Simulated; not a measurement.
## LuAg (CsCl-type structure)

Method: r²SCAN, scalar-relativistic; no spin polarisation; PAW, 500 eV, 10×10×10 k-mesh, Gaussian smearing of 0.05 eV. The datasets are the program's generated set soft_2.

```xyz
2
Lattice="3.5365 0.0000 0.0000 0.0000 3.5365 0.0000 0.0000 0.0000 3.5365" Properties=species:S:1:pos:R:3 pbc="T T T"
Lu    0.0000    0.0000    0.0000
Ag    1.7683    1.7683    1.7683
```

The structure was built from a prototype; whether the compound forms in it isn't claimed.

The cell above was scaled in volume, its shape and atoms being fixed by the lattice's symmetry. Energies are counted from the cell above.

Cell and atoms are those of this level's equilibrium.

```csv
V (Å³/atom),ΔE (meV/atom),P (GPa)
21.23,9.8,3.7
21.67,2.4,1.7
22.12,0.0,0.0
22.56,2.2,-1.5
23.00,8.5,-2.9
23.66,24.5,-4.7
```

(1) What do the points give for the equilibrium volume, the bulk modulus and its pressure derivative (third-order Birch–Murnaghan)?

Answer:

(1) V0 = 22.11 Å³/atom, B0 = 83 GPa, B0′ = 5.1.

B0·V0 = 82.6 GPa × 22.11 Å³ = 11.40 eV/atom sets the scale: near the minimum ΔE ≈ ½ B0 V0 x², with x = V/V0 − 1, and a pressure of 0.8 GPa squeezes the volume by about 1 %. At the ends of the curve: x = −4.0 % predicts 9.0 meV/atom and the run gives 9.8; x = +7.0 % predicts 28.1 meV/atom and the run gives 24.5. Compression costs more and expansion less than the parabola says, since the crystal stiffens as it shrinks; B0′ measures that.

No spin–orbit coupling, a notable omission for heavy elements. The run is a metal.

Run times: 6 of the runs behind this (r2SCAN single point; inputs of 2 atoms) needed 6.4 to 21 s of wall time each (median 7.1 s), on 2 threads of Arm Neoverse V1. Launch command: `dft run input.yaml --threads 2 --pin off --max-ram 2662MiB --backend cpu --events-out ev --progress --plain --runs-dir out`. The hosts were shared, and the program was a development build.
